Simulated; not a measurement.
# PdAu: relaxation of cell and atoms with PBEsol

PdAu:

```
Pd Au
1.0
     0.00000    2.43460    2.43460
     2.43460    0.00000    2.43460
     2.43460    2.43460    0.00000
Pd Au
1 1
Direct
  0.00000 0.00000 0.00000
  0.50000 0.50000 0.50000
```

The cell was built by a generator and needn't be a form met in nature.

```yaml
Program: an electronic-structure code
Task: relaxation of cell and atoms
Functional: PBEsol
Potentials_or_basis: built-in PAW
Cutoff: "420 eV (not typed: the program's choice for these potentials)"
k_mesh: 9 × 9 × 9
Occupations: fermi-dirac, width 0.05 eV
Spin: no spin polarisation
```

```json
{
 "Relaxed volume": "18.20 Å³/atom",
 "Relaxed cell": "a = 3.720 Å, b = 3.720 Å, c = 3.720 Å, α = 60.00°, β = 60.00°, γ = 60.00°",
 "Space group after relaxing (to 0.05 Å)": "Fm-3m (No. 225)",
 "Energy gained by relaxing": "559.4 meV/atom",
 "Ionic steps": "8",
 "Pressure after relaxing": "0.0 GPa",
 "Band gap on the k mesh": "none (metal or under the smearing width)"
}
```

Step by step:
| step | energy change (eV) | largest force (eV/Å) | volume (Å³) |
| --- | --- | --- | --- |
| 1 | 0.0000 | 0.0000 | 28.86 |
| 2 | -0.9752 | 0.0000 | 33.29 |
| 3 | -1.0959 | 0.0000 | 35.21 |
| 4 | -1.1113 | 0.0000 | 36.43 |
| 5 | -1.1116 | 0.0000 | 36.29 |
| 6 | -1.1187 | 0.0000 | 36.29 |
| 7 | -1.1188 | 0.0000 | 36.41 |
| 8 | -1.1189 | 0.0000 | 36.41 |

Final structure:
```yaml
crystal:
  lattice:
    - [0.00000, 2.63062, 2.63062]
    - [2.63062, 0.00000, 2.63062]
    - [2.63062, 2.63062, 0.00000]
  atoms:
    - { symbol: Pd, position: [0.00000, 0.00000, 0.00000] }
    - { symbol: Au, position: [0.50000, 0.50000, 0.50000] }
```

Levels at points of the mesh, in eV from the Fermi level:
| k point | band 15 | band 16 | band 17 | band 18 | band 19 | band 20 | band 21 | band 22 |
| --- | --- | --- | --- | --- | --- | --- | --- | --- |
| (0.00, 0.00, 0.00) | -0.43 | -0.43 | -0.43 | 0.85 | 0.85 | 10.05 | 10.05 | 10.05 |

Wall time 4.7 s on 2 threads of Intel(R) Xeon(R) Platinum 8488C (Sapphire Rapids) (shared host), peak memory 0.4 GiB.

Caveat: the volume moved by over 15 %; the plane-wave basis is chosen anew once the cell has moved, so the energies of steps on either side of that aren't comparable; the PAW data sets come from PBE, with cores solved anew for the run's functional, which leaves a small shift of forces and pressure. Spin-orbit coupling is left out, which matters for the levels of Au.
